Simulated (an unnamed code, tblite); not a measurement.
MgGeSb$_{2}$: GFN1-xTB, run from Python

These are simulated results from tblite 0.8.0, not measurements. The cell was built from a prototype and was relaxed with r2SCAN in plane waves (unnamed code). It may be hypothetical. All runs are without spin polarisation.

It is trigonal, P3m1 (No. 156); conventional cell a = 4.454 Å, c = 7.430 Å, 31.92 Å³ an atom. Mg has 4 Sb at 2.71–2.91 Å; Ge has 4 Sb at 2.59–2.79 Å; Sb has 3 Ge at 2.79 Å and 1 Mg at 2.91 Å; Sb has 1 Ge at 2.59 Å and 3 Mg at 2.71 Å.

tblite solves periodic systems at the zone centre alone, so the script builds a cluster of 3×3×2 conventional cells (72 atoms), which folds in a coarse mesh of k points.

The script, run.py:

```python
import json
from ase import Atoms
from ase.build import make_supercell
from ase.units import Bohr, GPa, Hartree
from tblite.interface import Calculator

atoms = Atoms(['Mg', 'Ge', 'Sb', 'Sb'],
              cell=[[4.454215, -0.0, -0.0], [-2.227108, 3.857464, 0.0], [-0.0, 0.0, 7.429992]],
              scaled_positions=[[0.333333, 0.666667, -0.016109], [0.666667, 0.333333, 0.520954], [0.333333, 0.666667, 0.376057], [0.666667, 0.333333, 0.869098]],
              pbc=True)
cluster = make_supercell(atoms, [[3, 0, 0], [0, 3, 0], [0, 0, 2]])
calc = Calculator('GFN1-xTB', cluster.numbers, cluster.positions / Bohr, lattice=cluster.cell[:] / Bohr, periodic=cluster.pbc)
calc.set('temperature', 0.02 / Hartree)
calc.set('max-iter', 150)
res = calc.singlepoint()
levels = res.get('orbital-energies') * Hartree
nv = round(res.get('orbital-occupations').sum() / 2)
cells = len(cluster) // len(atoms)
out = {'energy_per_cell': res.get('energy') * Hartree / cells, 'homo': levels[nv - 1], 'lumo': levels[nv],
       'stress': (-res.get('virial') * Hartree / cluster.get_volume() / GPa).tolist(), 'charges': res.get('charges')[:len(atoms)].tolist(), 'electrons': 2 * nv / cells}
json.dump(out, open('results.json', 'w'))
for key, value in out.items():
    print(key, value)
```

Command: `python run.py`.

Output:

```
------------------------------------------------------------
  cycle        total energy    energy error   density error
------------------------------------------------------------
      1     -135.1473513083  -1.3494992E+02   5.0253456E-01
      2     -122.9614162129   1.2185935E+01   5.3442199E-01
      3     -115.8052820487   7.1561342E+00   6.1632965E-01
      4     -135.4632348661  -1.9657953E+01   2.0186686E-01
      5     -136.1876941045  -7.2445924E-01   1.2055036E-01
      6     -136.2076148632  -1.9920759E-02   8.7068724E-02
      7     -136.5914599289  -3.8384507E-01   2.1525872E-02
      8     -136.5245925183   6.6867411E-02   2.9247531E-02
      9     -136.5994017951  -7.4809277E-02   1.1221395E-02
     10     -136.6071889307  -7.7871356E-03   8.7288416E-03
     11     -136.6103994899  -3.2105592E-03   2.7307989E-03
     12     -136.6103048078   9.4682130E-05   4.0871663E-03
     13     -136.6105499123  -2.4510450E-04   2.9937027E-03
     14     -136.6109032447  -3.5333240E-04   6.3471168E-04
     15     -136.6108394216   6.3823091E-05   1.4126373E-03
     16     -136.6108960799  -5.6658263E-05   8.1589772E-04
     17     -136.6109126951  -1.6615214E-05   4.3468136E-04
     18     -136.6109177802  -5.0850722E-06   2.9987028E-04
     19     -136.6109203048  -2.5245805E-06   9.2964899E-05
     20     -136.6109206207  -3.1593109E-07   2.0309829E-05
     21     -136.6109206313  -1.0652002E-08   2.1499874E-05
     22     -136.6109206291   2.2544953E-09   2.0581745E-05
     23     -136.6109206385  -9.4394181E-09   1.6209347E-05
------------------------------------------------------------

energy_per_cell -206.5206942577276
homo -6.89253309533383
lumo -6.892531690533909
stress [[-3.71782968374118, 2.872812391528369e-05, 2.663312632741926e-05], [2.872812391536671e-05, -3.717769548372928, -1.5479861087642872e-05], [2.6633126327473676e-05, -1.5479861087611037e-05, -6.990054248623117]]
charges [-0.0003144253528911678, -0.18200710194456163, 0.11573239997789714, 0.06649651125008191]
electrons 16.0
```

The cycle table is in hartree for the whole cluster, and the lines after it are in eV (the energy for one cell). The printed stress is in GPa and positive in compression, and the pressure is its mean diagonal.

GFN1-xTB gives no gap at the points read. On the same cell, plane-wave PBE (unnamed code, 6×6×4 k points and the special points) gives no gap (an overlap of 0.43 eV at the points read) and r2SCAN no gap (an overlap of 0.33 eV at the points read); on shared hosts these took about 10 and 22 core-seconds on the 4-atom cell. Spin-orbit coupling, left out in all these runs, can cut or reorder the gap by tenths of an eV, up to about 1 eV with Pb or Bi.

The same script was run on cells scaled at fixed shape and fractional coordinates:

```tsv
volume (Å³/atom)	energy (meV/atom)	pressure (GPa, positive in compression)	gap (eV)
28.09	-44.1	2.07	0.00
30.00	-42.3	-2.07	0.00
31.92	0.0	-4.81	0.00
33.83	68.8	-6.57	0.00
35.75	155.0	-7.79	0.00
```

A Birch-Murnaghan fit puts the minimum at 28.94 Å³/atom, 9.3 % below the given cell, with a bulk modulus of 63.4 GPa at fixed shape.

xTB was fitted mostly to molecules, and a small cluster samples few k points, so gaps, pressures and kinks along a curve can be far from a solid's.

No spin-orbit coupling is included; it can move band edges with weight on the heavy atoms by tenths of an eV.
